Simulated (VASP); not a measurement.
# InP in VASP: one cell, several levels of theory

InP built on the zincblende prototype is computed at one geometry. Runs: PBE, r2SCAN. The results are then set beside those of the unnamed code for the same cell.

The runs shown are made with VASP 6.6.1. PAW datasets, plane waves. The values are computed, spin-unpolarised, and not measurements.

**Experimental background.**

A printed reference work, data compilation reports, for a bulk crystal of InP at 1.6 K: band gap 1.4236 eV (direct).

How close the calculation comes is told below.

**1. The structure to begin with**

The cell comes from an earlier relaxation with r2SCAN in another program.

Space group F-43m (No. 216), cubic; conventional cell a = 5.908 Å, 25.77 Å³ an atom. In has 4 P at 2.56 Å; P has 4 In at 2.56 Å.

As a file:

```
CELL_PARAMETERS angstrom
0.00000 2.95379 2.95379
2.95379 0.00000 2.95379
2.95379 2.95379 0.00000
ATOMIC_POSITIONS crystal
In 0.00000 0.00000 0.00000
P 0.25000 0.25000 0.25000
```

**2. PBE**

INCAR reads:

```
ENCUT = 520.000000
SIGMA = 0.020000
EDIFF = 1.00e-07
GGA = PE
PREC = Accurate
IBRION = -1
ISIF = 2
ISMEAR = -1
NBANDS = 16
NELM = 120
NSW = 0
LASPH = .TRUE.
LCHARG = .TRUE.
LELF = .TRUE.
LWAVE = .FALSE.
LREAL = .FALSE.
```

KPOINTS reads:

```
KPOINTS created by Atomic Simulation Environment
0
Gamma
8 8 8
0 0 0
```

KPOINTS_OPT reads:

```
special points
6
Reciprocal
0.0000000000 0.0000000000 0.0000000000 1
-0.5000000000 -0.5000000000 0.0000000000 1
-0.3750000000 -0.3750000000 0.2500000000 1
-0.3750000000 0.0000000000 0.3750000000 1
0.0000000000 0.0000000000 0.5000000000 1
-0.5000000000 -0.2500000000 0.2500000000 1
```

POSCAR reads:

```
In P
 1.0000000000000000
    -0.0000000000000000    2.9537876348216452    2.9537876348216452
     2.9537876348216452    0.0000000000000000    2.9537876348216452
     2.9537876348216452    2.9537876348216452    0.0000000000000000
 In  P
   1   1
Cartesian
  0.0000000000000000  0.0000000000000000 -0.0000000000000000
  1.4768938174108228  1.4768938174108228  1.4768938174108228
```

The run uses the recommended PBE PAW datasets (18 valence electrons a neutral cell).

Run with:

```
> mpirun -np 1 vasp_std
```

Printed to the terminal (iteration lines stand in OSZICAR):

```text
POSCAR found type information on POSCAR InP
 POSCAR found :  2 types and       2 ions
 LDA part: xc-table for (Slater+PW92), standard interpolation
 POSCAR, INCAR and KPOINTS ok, starting setup
 FFT: planning ... GRIDC
 FFT: planning ... GRID_SOFT
 FFT: planning ... GRID
 WAVECAR not read
 entering main loop
 Start KPOINTS_OPT (optional k-point list driver)
k-point batch [1-6\6]
```

OSZICAR:

```text
N       E                     dE             d eps       ncg     rms          rms(c)
DAV:   1     0.114153060345E+03    0.11415E+03   -0.83805E+03   928   0.125E+03
DAV:   2    -0.116735317815E+01   -0.11532E+03   -0.11014E+03  1064   0.304E+02
DAV:   3    -0.859834430171E+01   -0.74310E+01   -0.74033E+01  1208   0.744E+01
DAV:   4    -0.880253975172E+01   -0.20420E+00   -0.20415E+00  1208   0.136E+01
DAV:   5    -0.881168254503E+01   -0.91428E-02   -0.91427E-02  1392   0.239E+00    0.549E+00
DAV:   6    -0.842497967769E+01    0.38670E+00   -0.62217E-01  1464   0.126E+01    0.330E+00
DAV:   7    -0.839803665438E+01    0.26943E-01   -0.15372E-01  1352   0.303E+00    0.123E+00
DAV:   8    -0.839852345876E+01   -0.48680E-03   -0.14735E-02  1160   0.142E+00    0.305E-01
DAV:   9    -0.839917557067E+01   -0.65211E-03   -0.13223E-03  1152   0.393E-01    0.153E-01
DAV:  10    -0.839931665597E+01   -0.14109E-03   -0.22433E-04  1448   0.184E-01    0.102E-01
DAV:  11    -0.839939240931E+01   -0.75753E-04   -0.10761E-04  1080   0.851E-02    0.393E-02
DAV:  12    -0.839939213465E+01    0.27466E-06   -0.77722E-06  1152   0.313E-02    0.120E-02
DAV:  13    -0.839939253669E+01   -0.40204E-06   -0.13868E-06  1176   0.594E-03    0.997E-03
DAV:  14    -0.839939274138E+01   -0.20469E-06   -0.22384E-07  1168   0.451E-03    0.189E-03
DAV:  15    -0.839939275844E+01   -0.17068E-07   -0.91416E-09   872   0.798E-04
   1 F= -.83993928E+01 E0= -.83993928E+01  d E =-.200563E-08
       N       E                     dE             ncg
DAV:   1     0.129928262821E+04   -0.29671E+04      192
DAV:   2     0.636040607689E+03   -0.66324E+03      216
DAV:   3     0.594356027808E+03   -0.41685E+02      248
DAV:   4     0.593138554737E+03   -0.12175E+01      256
DAV:   5     0.593063424101E+03   -0.75131E-01      280
DAV:   6     0.593062478342E+03   -0.94576E-03      264
DAV:   7     0.593062434231E+03   -0.44111E-04      304
DAV:   8     0.593062433834E+03   -0.39693E-06      256
DAV:   9     0.593062433827E+03   -0.74394E-08      208
```

The lines after F= are the extra pass for the points of KPOINTS_OPT, at fixed density; their E is not a total energy.

Parts of OUTCAR:

```text
k-points           NKPTS =     29   k-points in BZ     NKDIM =     29   number of bands    NBANDS=     16

   NELECT =      18.0000    total number of electrons

   dimension x,y,z NGX =    32 NGY =   32 NGZ =   32
   dimension x,y,z NGXF=    64 NGYF=   64 NGZF=   64

  energy-cutoff  :      520.00
  volume of cell :       51.54
      direct lattice vectors                 reciprocal lattice vectors
     0.000000000  2.953787635  2.953787635    -0.169274187  0.169274187  0.169274187
     2.953787635  0.000000000  2.953787635     0.169274187 -0.169274187  0.169274187
     2.953787635  2.953787635  0.000000000     0.169274187  0.169274187 -0.169274187

 k-points in reciprocal lattice and weights: KPOINTS created by Atomic Simulation Env
   0.00000000  0.00000000  0.00000000       0.002
   0.12500000  0.00000000  0.00000000       0.016
   0.25000000  0.00000000  0.00000000       0.016
   0.37500000  0.00000000  0.00000000       0.016
   0.50000000  0.00000000  0.00000000       0.008
   0.12500000  0.12500000  0.00000000       0.012
   0.25000000  0.12500000  0.00000000       0.047
   0.37500000  0.12500000  0.00000000       0.047
[... 21 more k-points ...]

 E-fermi :   5.2351

 k-point     1 :       0.0000    0.0000    0.0000
  band No.  band energies     occupation
      1      -9.2081      2.00000
      2      -9.2081      2.00000
      3      -9.2081      2.00000
      4      -9.0676      2.00000
      5      -9.0676      2.00000
      6      -6.4243      2.00000
      7       4.9330      2.00000
      8       4.9330      2.00000
      9       4.9330      2.00000
     10       5.5153      0.00000
     11       9.0246      0.00000
     12       9.0246      0.00000
     13       9.0246      0.00000
     14      13.4045      0.00000
     15      14.3441      0.00000
     16      14.3441      0.00000

 k-point     2 :       0.1250    0.0000    0.0000
  band No.  band energies     occupation
      1      -9.2252      2.00000
      2      -9.2012      2.00000
      3      -9.2012      2.00000
      4      -9.0675      2.00000
      5      -9.0675      2.00000
      6      -6.2526      2.00000
      7       3.3903      2.00000
      8       4.7545      2.00000
      9       4.7545      2.00000
     10       6.4931      0.00000
     11       9.1576      0.00000
     12       9.2936      0.00000
     13       9.2936      0.00000
     14      13.7209      0.00000
     15      13.7209      0.00000
     16      14.1792      0.00000

 k-point     3 :       0.2500    0.0000    0.0000
  band No.  band energies     occupation
      1      -9.2644      2.00000
      2      -9.1866      2.00000
      3      -9.1866      2.00000
      4      -9.0651      2.00000
      5      -9.0651      2.00000
      6      -5.7735      2.00000
      7       1.5384      2.00000
      8       4.3968      2.00000
      9       4.3968      2.00000
     10       6.6602      0.00000
     11       9.7097      0.00000
     12       9.7097      0.00000
     13      10.1874      0.00000
     14      13.4998      0.00000
     15      13.4998      0.00000
     16      14.0234      0.00000

 k-point     4 :       0.3750    0.0000    0.0000
  band No.  band energies     occupation
      1      -9.3015      2.00000
      2      -9.1755      2.00000
      3      -9.1755      2.00000
      4      -9.0589      2.00000
      5      -9.0589      2.00000
      6      -5.1362      2.00000
      7      -0.0010      2.00000
      8       4.1043      2.00000
      9       4.1043      2.00000
     10       6.4651      0.00000
     11       9.7840      0.00000
     12       9.7840      0.00000
     13      11.5216      0.00000
     14      13.8070      0.00000
     15      14.4073      0.00000
     16      14.4073      0.00000

 k-point     5 :       0.5000    0.0000    0.0000
  band No.  band energies     occupation
      1      -9.3163      2.00000
      2      -9.1722      2.00000
      3      -9.1722      2.00000
      4      -9.0551      2.00000
      5      -9.0551      2.00000
      6      -4.7773      2.00000
      7      -0.6720      2.00000
      8       3.9960      2.00000
      9       3.9960      2.00000
     10       6.3757      0.00000
     11       9.7410      0.00000
     12       9.7410      0.00000
     13      11.9858      0.00000
     14      14.3044      0.00000
     15      15.5187      0.00000
     16      15.5187      0.00000

[... the tables of k-points 6 to 29 left out ...]

  Total        0.5157338      0.5157338      0.5157338     -0.0000000      0.0000000     -0.0000000
  in kB       16.0312863     16.0312863     16.0312863     -0.0000000      0.0000000     -0.0000000
  external PRESSURE =      16.0312863 kB  Pullay stress =       0.0000000 kB

 POSITION                                       TOTAL-FORCE (eV/Angst)
 -----------------------------------------------------------------------------------
      0.00000      0.00000      0.00000         0.000000     -0.000000     -0.000000
      1.47689      1.47689      1.47689        -0.000000      0.000000      0.000000
 -----------------------------------------------------------------------------------
    total drift:                               -0.000000     -0.000000     -0.000000

  FREE ENERGIE OF THE ION-ELECTRON SYSTEM (eV)
  ---------------------------------------------------
  free  energy   TOTEN  =        -8.3993927584 eV

  energy  without entropy=       -8.3993927564  energy(sigma->0) =       -8.39939276
```

Hardware: 1 MPI rank of Intel Xeon Platinum 8488C, shared host.

The levels at the points of KPOINTS_OPT are read from vasprun.xml.

Levels at the named points, in eV from the top of band v (v: the last filled band by count, c: the next):

```tsv
point	v−1	v	c	c+1
Γ	0.00	0.00	0.58	4.09
X	-2.24	-2.24	1.80	2.27
U	-3.19	-1.87	2.37	4.34
K	-3.19	-1.87	2.37	4.34
L	-0.94	-0.94	1.44	4.81
W	-2.85	-2.80	4.28	4.29
```

Gap with PBE: 0.58 eV, direct (Γ). Pressure: 1.60 GPa; the forces vanish within 0.01 eV/Å.

The maps below are laid out on this run's own conventional cell (a, b, c = 5.908, 5.908, 5.908 Å).

Density in a lattice plane of the grid's cell (edges 5.91 and 5.91 Å, at 0.000 of the third edge), which holds In.

Values in e/Å³, 12 rows by 12 columns:
```
 5.25  2.27  0.34  0.11  0.05  0.03  0.02  0.03  0.05  0.11  0.34  2.27
 0.52  0.34  0.19  0.13  0.08  0.05  0.04  0.05  0.08  0.13  0.19  0.34
 0.11  0.11  0.13  0.14  0.13  0.11  0.11  0.11  0.13  0.13  0.13  0.11
 0.04  0.05  0.08  0.13  0.19  0.34  0.52  0.34  0.19  0.13  0.08  0.05
 0.02  0.03  0.05  0.11  0.34  2.27  5.25  2.27  0.34  0.11  0.05  0.03
 0.01  0.02  0.04  0.11  0.52  5.25 11.99  5.25  0.52  0.11  0.04  0.02
 0.02  0.03  0.05  0.11  0.34  2.27  5.25  2.27  0.34  0.11  0.05  0.03
 0.04  0.05  0.08  0.13  0.19  0.34  0.52  0.34  0.19  0.13  0.08  0.05
 0.11  0.11  0.13  0.13  0.13  0.11  0.11  0.11  0.13  0.14  0.13  0.11
 0.52  0.34  0.19  0.13  0.08  0.05  0.04  0.05  0.08  0.13  0.19  0.34
 5.25  2.27  0.34  0.11  0.05  0.03  0.02  0.03  0.05  0.11  0.34  2.27
11.99  5.25  0.52  0.11  0.04  0.02  0.01  0.02  0.04  0.11  0.52  5.25
```
Columns run along the first of these edges and rows up along the second, over one cell in 12 and 12 even steps from the bottom left corner. Atoms in the plane (fractional): In at (0.00, 0.00), In at (0.50, 0.50).

ELF in the same plane.

Ten even steps from '0' (0.01) to '9' (0.51):
```
002554421000000012445520
224655542100000124555642
555557765311011356775555
444579987532223578997544
345689998654345689998654
223578997544444579987532
011356775555555557765311
000124555642224655542100
000012445520002554421000
000012345410301454321000
000012445520002554421000
000124555642224655542100
011356775555555557765311
223578997544444579987532
345689998654345689998654
444579987532223578997544
555557765311011356775555
224655542100000124555642
002554421000000012445520
301454321000000012345410
```
Columns run along the first of these edges and rows up along the second, over one cell in 24 and 20 even steps from the bottom left corner. Atoms in the plane (fractional): In at (0.00, 0.00), In at (0.50, 0.50).

Both are smooth fields of the valence electrons: close to the nuclei they are not physical.

Maxima of ELF outside the ion cores: 0.90 on the P–In line, 1.0 Å from P.

**3. Single point with r2SCAN**

INCAR reads:

```
ENCUT = 520.000000
SIGMA = 0.010000
EDIFF = 1.00e-07
ALGO = Normal
METAGGA = R2SCAN
PREC = Accurate
IBRION = -1
ISIF = 2
ISMEAR = 0
NBANDS = 16
NELM = 120
NSW = 0
LASPH = .TRUE.
LCHARG = .FALSE.
LWAVE = .FALSE.
LREAL = .FALSE.
```

KPOINTS is that of step 2.

KPOINTS_OPT is that of step 2.

POSCAR is that of step 2.

Run with:

```
> mpirun -np 1 vasp_std
```

Printed to the terminal (iteration lines stand in OSZICAR):

```text
POSCAR found type information on POSCAR InP
 POSCAR found :  2 types and       2 ions
 -----------------------------------------------------------------------------
|                                                                             |
|                                                                             |
|     You enforced a specific xc type in the INCAR file but a different       |
|     I HOPE YOU KNOW WHAT YOU ARE DOING!                                     |
|                                                                             |
 -----------------------------------------------------------------------------

 LDA part: xc-table for (None), standard interpolation
 POSCAR, INCAR and KPOINTS ok, starting setup
 FFT: planning ... GRIDC
 FFT: planning ... GRID_SOFT
 FFT: planning ... GRID
 WAVECAR not read
 entering main loop
 Start KPOINTS_OPT (optional k-point list driver)
k-point batch [1-6\6]
```

OSZICAR:

```text
N       E                     dE             d eps       ncg     rms          rms(c)
DAV:   1     0.898077396235E+02    0.89808E+02   -0.85431E+03   928   0.128E+03
DAV:   2    -0.280691605359E+02   -0.11788E+03   -0.11262E+03  1064   0.310E+02
DAV:   3    -0.356774381223E+02   -0.76083E+01   -0.75801E+01  1192   0.765E+01
DAV:   4    -0.358939500402E+02   -0.21651E+00   -0.21645E+00  1224   0.140E+01
DAV:   5    -0.359048268652E+02   -0.10877E-01   -0.10877E-01  1400   0.257E+00    0.727E+00
DAV:   6    -0.323024541378E+02    0.36024E+01   -0.16447E+00  1184   0.281E+01    0.385E+00
DAV:   7    -0.322866361089E+02    0.15818E-01   -0.26437E-01  1184   0.389E+00    0.243E+00
DAV:   8    -0.322957654768E+02   -0.91294E-02   -0.16649E-02  1256   0.118E+00    0.107E+00
DAV:   9    -0.322972927910E+02   -0.15273E-02   -0.22506E-03  1104   0.382E-01    0.125E-01
DAV:  10    -0.322973138884E+02   -0.21097E-04   -0.33471E-04  1240   0.195E-01    0.145E-01
DAV:  11    -0.322973516874E+02   -0.37799E-04   -0.46462E-05  1144   0.733E-02    0.393E-02
DAV:  12    -0.322973434996E+02    0.81878E-05   -0.29076E-05  1224   0.674E-02    0.399E-02
DAV:  13    -0.322973430832E+02    0.41639E-06   -0.29982E-06  1184   0.111E-02    0.226E-02
DAV:  14    -0.322973431815E+02   -0.98350E-07   -0.78388E-08   864   0.294E-03
   1 F= -.32297343E+02 E0= -.32297343E+02  d E =-.570143E-43
       N       E                     dE             ncg
DAV:   1     0.126636486005E+04   -0.30000E+04      192
DAV:   2     0.585011051411E+03   -0.68135E+03      208
DAV:   3     0.539900343681E+03   -0.45111E+02      256
DAV:   4     0.538602211884E+03   -0.12981E+01      256
DAV:   5     0.538506388543E+03   -0.95823E-01      288
DAV:   6     0.538504781150E+03   -0.16074E-02      272
DAV:   7     0.538504697786E+03   -0.83364E-04      304
DAV:   8     0.538504697212E+03   -0.57390E-06      248
DAV:   9     0.538504697202E+03   -0.10841E-07      208
```

From OUTCAR:

```text
k-points           NKPTS =     29   k-points in BZ     NKDIM =     29   number of bands    NBANDS=     16

   NELECT =      18.0000    total number of electrons

   dimension x,y,z NGX =    32 NGY =   32 NGZ =   32
   dimension x,y,z NGXF=    64 NGYF=   64 NGZF=   64

  energy-cutoff  :      520.00
  volume of cell :       51.54
      direct lattice vectors                 reciprocal lattice vectors
     0.000000000  2.953787635  2.953787635    -0.169274187  0.169274187  0.169274187
     2.953787635  0.000000000  2.953787635     0.169274187 -0.169274187  0.169274187
     2.953787635  2.953787635  0.000000000     0.169274187  0.169274187 -0.169274187

 k-points in reciprocal lattice and weights: KPOINTS created by Atomic Simulation Env
   0.00000000  0.00000000  0.00000000       0.002
   0.12500000  0.00000000  0.00000000       0.016
   0.25000000  0.00000000  0.00000000       0.016
   0.37500000  0.00000000  0.00000000       0.016
   0.50000000  0.00000000  0.00000000       0.008
   0.12500000  0.12500000  0.00000000       0.012
   0.25000000  0.12500000  0.00000000       0.047
   0.37500000  0.12500000  0.00000000       0.047
[... 21 more k-points ...]

 E-fermi :   4.8485

 k-point     1 :       0.0000    0.0000    0.0000
  band No.  band energies     occupation
      1      -9.8581      2.00000
      2      -9.8581      2.00000
      3      -9.8581      2.00000
      4      -9.6915      2.00000
      5      -9.6915      2.00000
      6      -7.0811      2.00000
      7       4.7540      2.00000
      8       4.7540      2.00000
      9       4.7540      2.00000
     10       5.7838      0.00000
     11       9.1938      0.00000
     12       9.1938      0.00000
     13       9.1939      0.00000
     14      13.7541      0.00000
     15      14.6383      0.00000
     16      14.6383      0.00000

 k-point     2 :       0.1250    0.0000    0.0000
  band No.  band energies     occupation
      1      -9.8777      2.00000
      2      -9.8506      2.00000
      3      -9.8506      2.00000
      4      -9.6913      2.00000
      5      -9.6913      2.00000
      6      -6.8997      2.00000
      7       3.2577      2.00000
      8       4.5702      2.00000
      9       4.5702      2.00000
     10       6.6946      0.00000
     11       9.3378      0.00000
     12       9.4740      0.00000
     13       9.4740      0.00000
     14      13.9965      0.00000
     15      13.9965      0.00000
     16      14.5525      0.00000

 k-point     3 :       0.2500    0.0000    0.0000
  band No.  band energies     occupation
      1      -9.9224      2.00000
      2      -9.8344      2.00000
      3      -9.8344      2.00000
      4      -9.6889      2.00000
      5      -9.6889      2.00000
      6      -6.3955      2.00000
      7       1.3163      2.00000
      8       4.1992      2.00000
      9       4.1992      2.00000
     10       6.8590      0.00000
     11       9.9017      0.00000
     12       9.9017      0.00000
     13      10.4374      0.00000
     14      13.7776      0.00000
     15      13.7776      0.00000
     16      14.3401      0.00000

 k-point     4 :       0.3750    0.0000    0.0000
  band No.  band energies     occupation
      1      -9.9640      2.00000
      2      -9.8215      2.00000
      3      -9.8215      2.00000
      4      -9.6830      2.00000
      5      -9.6830      2.00000
      6      -5.7287      2.00000
      7      -0.2974      2.00000
      8       3.8940      2.00000
      9       3.8940      2.00000
     10       6.6502      0.00000
     11       9.9628      0.00000
     12       9.9628      0.00000
     13      11.8107      0.00000
     14      14.1502      0.00000
     15      14.7527      0.00000
     16      14.7527      0.00000

 k-point     5 :       0.5000    0.0000    0.0000
  band No.  band energies     occupation
      1      -9.9805      2.00000
      2      -9.8173      2.00000
      3      -9.8173      2.00000
      4      -9.6793      2.00000
      5      -9.6793      2.00000
      6      -5.3552      2.00000
      7      -0.9983      2.00000
      8       3.7808      2.00000
      9       3.7808      2.00000
     10       6.5559      0.00000
     11       9.9110      0.00000
     12       9.9110      0.00000
     13      12.2503      0.00000
     14      14.7263      0.00000
     15      15.9312      0.00000
     16      15.9312      0.00000

[... the tables of k-points 6 to 29 left out ...]

  Total       -0.0356390     -0.0356390     -0.0356390     -0.0000000      0.0000000     -0.0000000
  in kB       -1.1078168     -1.1078168     -1.1078168     -0.0000000      0.0000000     -0.0000000
  external PRESSURE =      -1.1078168 kB  Pullay stress =       0.0000000 kB

 POSITION                                       TOTAL-FORCE (eV/Angst)
 -----------------------------------------------------------------------------------
      0.00000      0.00000      0.00000        -0.000000     -0.000000     -0.000000
      1.47689      1.47689      1.47689         0.000000      0.000000      0.000000
 -----------------------------------------------------------------------------------
    total drift:                               -0.000002     -0.000002     -0.000002

  FREE ENERGIE OF THE ION-ELECTRON SYSTEM (eV)
  ---------------------------------------------------
  free  energy   TOTEN  =       -32.2973431815 eV

  energy  without entropy=      -32.2973431815  energy(sigma->0) =      -32.29734318
```

Hardware: 1 MPI rank of Intel Xeon Platinum 8488C, shared host.

The levels at the points of KPOINTS_OPT are read from vasprun.xml.

Levels at the named points, in eV from the top of band v (v: the last filled band by count, c: the next):

```tsv
point	v−1	v	c	c+1
Γ	0.00	0.00	1.03	4.44
X	-2.33	-2.33	2.04	2.55
U	-3.30	-1.94	2.65	4.71
K	-3.30	-1.94	2.65	4.71
L	-0.97	-0.97	1.80	5.16
W	-2.96	-2.90	4.58	4.70
```

r2SCAN gives a direct gap of 1.03 eV at Γ. Pressure: -0.11 GPa; the forces vanish within 0.01 eV/Å.

**4. What came out**

```
 level  gap (eV)  pressure (GPa)  unnamed: gap (eV)  unnamed: pressure (GPa)
   PBE      0.58            1.60              0.59                    1.65
r2SCAN      1.03           -0.11              1.03                   -0.03
```

In words: The gap runs from 0.58 eV (PBE) to 1.03 eV (r2SCAN). Spin-orbit coupling is left out, though the cell holds In (Z = 49); in an element this heavy it can shift bands and gaps by tenths of an eV. A measured gap is 1.4236 eV (direct; 1.6 K; a printed reference work, data compilation). The misses are: PBE -0.84, r2SCAN -0.39 eV; r2SCAN comes nearest. Levels not so marked lack spin-orbit coupling, so their miss is not the functional's alone. The calculation is for fixed nuclei; the measurement holds lattice motion too. At this one volume the pressure spans -0.1 GPa (r2SCAN) to 1.6 GPa (PBE): PBE wants the largest cell and r2SCAN the smallest. The two programs agree on the gap within 0.01 eV, far less than the spread between functionals. Datasets and cutoffs are each program's own.
